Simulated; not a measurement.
Method: DFT PBE, scalar-relativistic, plane waves, PAW. Cutoff 420 eV, Γ-centred meshes of about 0.25 Å⁻¹ or finer for metals and 0.3 Å⁻¹ for insulators (2π included), Gaussian smearing. No spin polarisation.

Relaxed structures of LiHf₄O₃, with energies over the first row. Coordination counts O atoms around Hf and Li (those within 1.25 times the shortest such distance or 1.15 times the sum of covalent radii, 1.27 where that leaves under three; a plus sign parts nearer from farther groups; the shortest distance is added where it exceeds 1.18 times the sum of covalent radii; a slash parts the counts of unlike sites).

```json
{"#": "1", "form": "P-3m1", "sites": "Li 1a; Hf 2d, 2d; O 1b, 2d", "V (Å³/atom)": "14.1", "coordination": "Li 6, Hf 3", "ΔE (meV/atom)": "0"}
{"#": "2", "form": "I4/m", "sites": "Li 2a; Hf 8h; O 4d, 2b", "V (Å³/atom)": "16.5", "coordination": "Li 2 from 2.4 Å, Hf 3", "ΔE (meV/atom)": "177"}
```

A further structure, relaxed alike:

```xyz
8
Lattice="-1.5676 1.5676 11.1446 1.5676 -1.5676 11.1446 1.5676 1.5676 -11.1446" Properties=species:S:1:pos:R:3 pbc="T T T"
Li    0.0000    0.0000    0.0000
Hf    0.0000    0.0000    9.0031
Hf    0.0000    0.0000   13.2861
Hf    0.0000    0.0000    4.4283
Hf    0.0000    0.0000   17.8609
O     0.0000    0.0000   20.3685
O     0.0000    0.0000   11.1446
O     0.0000    0.0000    1.9208
```

Question: Place it among the others.

Answer: It is the lowest, 31 meV/atom below row 1, with space group I4/mmm (No. 139) and 13.7 Å³/atom. Counting O atoms around Hf and Li, this cell has Li 2+4, Hf 1/5 and row 1 has Li 6, Hf 3. Around Li lie 2 O at 1.92 Å, 4 O at 2.22 Å and 8 Hf at 3.08 Å; Hf on its first site is surrounded by 5 O at 2.14–2.23 Å, 4 Li at 3.08 Å and 8 Hf at 3.14–3.18 Å; around Hf on its second site lie 1 O at 2.51 Å and 12 Hf at 3.14–3.19 Å; O on a site of symmetry 4mm is surrounded by 1 Li at 1.92 Å, 4 Hf at 2.23 Å and 1 Hf at 2.51 Å; 1 more site not described.

These runs have no spin–orbit coupling, which can matter for Hf. In I4/mmm, P-3m1, I4/m an odd number of electrons in the primitive cell allows no gap without spin; a larger cell or a magnetic state could open one. A magnetic state wasn't ruled out in cells without spin, among them I4/m. With atoms moved at random, row 1 came back. Row 2 and the further cell had no clear such test and can be saddle points. Some structure types and database cells were kept out of the candidates from the start, so a known form may be missing.

Timing: 3 of the runs behind this (PBE cell relaxation; inputs of 8 atoms) needed 2.1 to 14 min of wall time each, on one thread of Intel Xeon Platinum 8488C (Sapphire Rapids). Launch command: `dft run input.yaml --threads 1 --pin off --max-ram 2560MiB --backend cpu --events-out ev --progress --plain --runs-dir out`. The hosts were shared with other jobs. The program was a development build.
